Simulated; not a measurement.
Nb started on a Hf site and Nb started on a Hf site, 3.45 Å apart on the ideal sites in orthorhombic Pca2_1 HfO2, 96 atoms, charge 0

Theory: DFT, PBEsol, PAW, plane waves.

Command:

```sh
dft run in.yaml --threads 8 --pin off --max-ram 118750MiB --runs-dir r --events-out ev --progress --plain --backend cuda --devices 0,
```

The input less its lattice and atoms:

```yaml
crystal:
  symmetry: { detect: false }
kpoints:
  mp_grid: { grid: [1, 1, 1], shift: [0.25, 0.25, 0.25] }
hamiltonian:
  xc: pbesol
scf:
  occupations: { method: fermi_dirac, width: 0.01 }
relax:
  f_tol: 0.03
  max_steps: 80
  escape_saddle: false
  adjacent_minimum: "off"
output:
  forces: true
  eigenvalues: true
  populations: true
```

Start:

```
Hf Nb O
1.0
    10.45658    0.00000    0.00000
     0.00000   10.03455    0.00000
     0.00000    0.00000   10.08314
Hf Nb O
30 2 64
Direct
  0.01870 0.13307 0.12598
  0.01636 0.13080 0.62399
  0.01617 0.63385 0.12601
  0.01523 0.63238 0.62093
  0.51513 0.13507 0.12356
  0.51484 0.13410 0.62377
  0.51610 0.63207 0.12621
  0.48381 0.36147 0.37426
  0.48360 0.36723 0.87237
  0.47999 0.86417 0.87193
  0.98317 0.36850 0.36986
  0.98264 0.36656 0.87536
  0.98410 0.86506 0.37532
  0.98298 0.86702 0.87622
  0.26817 0.36687 0.12603
  0.26700 0.36239 0.62454
  0.26540 0.86611 0.12426
  0.26483 0.86385 0.62383
  0.76743 0.36584 0.12427
  0.76747 0.36629 0.62480
  0.76765 0.86835 0.12765
  0.77168 0.86580 0.61881
  0.23358 0.13332 0.37469
  0.23512 0.13654 0.87436
  0.23321 0.63333 0.37324
  0.23434 0.63248 0.87314
  0.73143 0.13039 0.37496
  0.73438 0.13465 0.87361
  0.73258 0.63616 0.37446
  0.73145 0.63273 0.87101
  0.51753 0.63370 0.62468
  0.48048 0.86558 0.37278
  0.18103 0.03514 0.05487
  0.18299 0.03916 0.55540
  0.18258 0.53493 0.05434
  0.18364 0.53453 0.55528
  0.68615 0.03507 0.05574
  0.68285 0.03711 0.55569
  0.68967 0.53817 0.05498
  0.68343 0.53369 0.55555
  0.31301 0.46931 0.30428
  0.31647 0.46492 0.80249
  0.31848 0.96326 0.30688
  0.31623 0.96414 0.80847
  0.81809 0.46339 0.30393
  0.81426 0.46513 0.80669
  0.81696 0.96531 0.30160
  0.81628 0.96497 0.80575
  0.43356 0.46195 0.05328
  0.43726 0.46474 0.55459
  0.43370 0.96698 0.05379
  0.43313 0.96071 0.55682
  0.93335 0.46499 0.05323
  0.93044 0.46529 0.55400
  0.93118 0.96349 0.05309
  0.93549 0.96470 0.55547
  0.06590 0.03698 0.30454
  0.06418 0.03303 0.80542
  0.06760 0.53630 0.30299
  0.06578 0.53075 0.80402
  0.56632 0.03717 0.30574
  0.56849 0.03485 0.80688
  0.56712 0.53740 0.30662
  0.56145 0.53733 0.80240
  0.38220 0.23046 0.24984
  0.38218 0.22934 0.75320
  0.37968 0.73073 0.24861
  0.38428 0.73034 0.75003
  0.88160 0.23066 0.25046
  0.88358 0.23027 0.74703
  0.87972 0.72962 0.25071
  0.88303 0.73152 0.75119
  0.13375 0.26853 0.24781
  0.13212 0.27089 0.74823
  0.13102 0.76850 0.25170
  0.13314 0.76905 0.74872
  0.63579 0.27301 0.24921
  0.63335 0.27343 0.74960
  0.63175 0.76907 0.25046
  0.63319 0.76897 0.75003
  0.11635 0.27096 0.49995
  0.11591 0.26820 0.00006
  0.11510 0.76960 0.50298
  0.12058 0.77020 0.99741
  0.62031 0.26833 0.49924
  0.61585 0.26805 0.99995
  0.61800 0.76890 0.50286
  0.61926 0.77296 0.00116
  0.36473 0.23197 0.49769
  0.36561 0.22981 0.99831
  0.36448 0.72617 0.49891
  0.36801 0.73126 0.99869
  0.86873 0.22702 0.50007
  0.86608 0.22968 0.99880
  0.86405 0.73191 0.50118
  0.86553 0.72547 0.00112
```

Steps:

```tsv
step	energy less the first (eV)	largest force component (eV/Å)
start	0.000	1.952
1	-0.747	0.592
2	-1.029	0.521
3	-1.067	0.160
4	-1.080	0.095
5	-1.089	0.084
6	-1.097	0.052
7	-1.099	0.065
8	-1.101	0.020
```

End:

```xyz
96
Lattice="10.4566 0.0000 0.0000 0.0000 10.0346 0.0000 0.0000 0.0000 10.0831" Properties=species:S:1:pos:R:3 pbc="T T T"
Hf    0.1675    1.3403    1.2555
Hf    0.1723    1.3612    6.2903
Hf    0.1597    6.3503    1.2488
Hf    0.1601    6.3604    6.2934
Hf    5.3916    1.3052    1.2755
Hf    5.4028    1.3365    6.2960
Hf    5.4027    6.3484    1.2425
Hf    5.0679    3.6794    3.7753
Hf    5.0681    3.6943    8.8024
Hf    5.0529    8.6787    8.8076
Hf   10.2784    3.6660    3.7672
Hf   10.2760    3.6756    8.8139
Hf   10.2848    8.6848    3.7676
Hf   10.2877    8.6946    8.8330
Hf    2.7889    3.6702    1.2450
Hf    2.7982    3.6942    6.2991
Hf    2.7868    8.6977    1.2605
Hf    2.7617    8.7089    6.3088
Hf    7.9919    3.6649    1.2567
Hf    7.9977    3.6881    6.2840
Hf    8.0041    8.6825    1.2606
Hf    8.0464    8.7168    6.3188
Hf    2.4557    1.3406    3.7707
Hf    2.4455    1.3500    8.8139
Hf    2.4307    6.3480    3.7806
Hf    2.4404    6.3497    8.8148
Hf    7.6559    1.3035    3.7888
Hf    7.6557    1.3437    8.8195
Hf    7.6483    6.3476    3.7712
Hf    7.6505    6.3548    8.7870
Nb    5.4131    6.4525    6.2057
Nb    5.0219    8.6075    3.8273
O     1.9196    0.3506    0.5507
O     1.9334    0.3729    5.5904
O     1.9077    5.3628    0.5518
O     1.9165    5.3787    5.5970
O     7.1458    0.3448    0.5570
O     7.1728    0.3970    5.6434
O     7.1223    5.3428    0.4821
O     7.1172    5.3851    5.5440
O     3.3149    4.6681    3.0711
O     3.2971    4.6492    8.1241
O     3.3411    9.6658    3.0743
O     3.3098    9.6771    8.1083
O     8.5387    4.6731    3.0541
O     8.5356    4.6698    8.0919
O     8.5438    9.6675    3.0790
O     8.5386    9.6802    8.1486
O     4.5196    4.6692    0.5226
O     4.5637    4.7229    5.5908
O     4.5289    9.6653    0.5414
O     4.5438    9.6565    5.5542
O     9.7478    4.6519    0.5512
O     9.7468    4.6705    5.5817
O     9.7627    9.6669    0.5740
O     9.7776    9.6904    5.5877
O     0.7117    0.3489    3.0719
O     0.6947    0.3563    8.1107
O     0.6967    5.3725    3.0789
O     0.6854    5.3726    8.1130
O     5.9158    0.2659    3.0924
O     5.9131    0.3491    8.1137
O     5.9610    5.3026    2.9734
O     5.9168    5.3715    7.9913
O     4.0106    2.3115    2.5277
O     4.0162    2.3142    7.5654
O     4.0224    7.3158    2.5515
O     4.0150    7.3059    7.5441
O     9.2333    2.3017    2.5212
O     9.2295    2.3132    7.5575
O     9.2262    7.3177    2.5183
O     9.2377    7.3336    7.5647
O     1.3964    2.7059    2.5161
O     1.3976    2.7148    7.5545
O     1.3946    7.7172    2.5252
O     1.3927    7.7244    7.5694
O     6.6233    2.6536    2.5340
O     6.6197    2.7098    7.5639
O     6.5944    7.7136    2.5478
O     6.6040    7.7295    7.5642
O     1.2249    2.7188    5.0344
O     1.2148    2.7023   10.0767
O     1.2198    7.7306    5.0469
O     1.2151    7.7181    0.0073
O     6.4376    2.7116    5.0468
O     6.4308    2.6944    0.0107
O     6.4855    7.8750    5.1283
O     6.4446    7.7190    0.0043
O     3.8397    2.3298    5.0514
O     3.8328    2.3003    0.0042
O     3.8275    7.3255    5.1060
O     3.8242    7.3205    0.0070
O     9.0587    2.3180    5.0356
O     9.0505    2.3062    0.0008
O     9.0578    7.3294    5.0399
O     9.0491    7.3164   10.0794
```

Self-consistency was reached.

Time: 27 s of wall time on one NVIDIA GB300 with 8 processor threads, on a host shared with other runs; peak host memory 2.3 GiB.

Q: How much energy did the relaxation gain, and which atom moved most?

A: 1.10 eV in 8 steps, from a start with small random displacements; atom 87 (O) moved 0.17 Å, the median atom 0.03 Å (drift of the whole cell removed).

The run had no spin, and a state with a moment may lie lower. The one k point has no symmetry partners, which can distort the end along one axis.
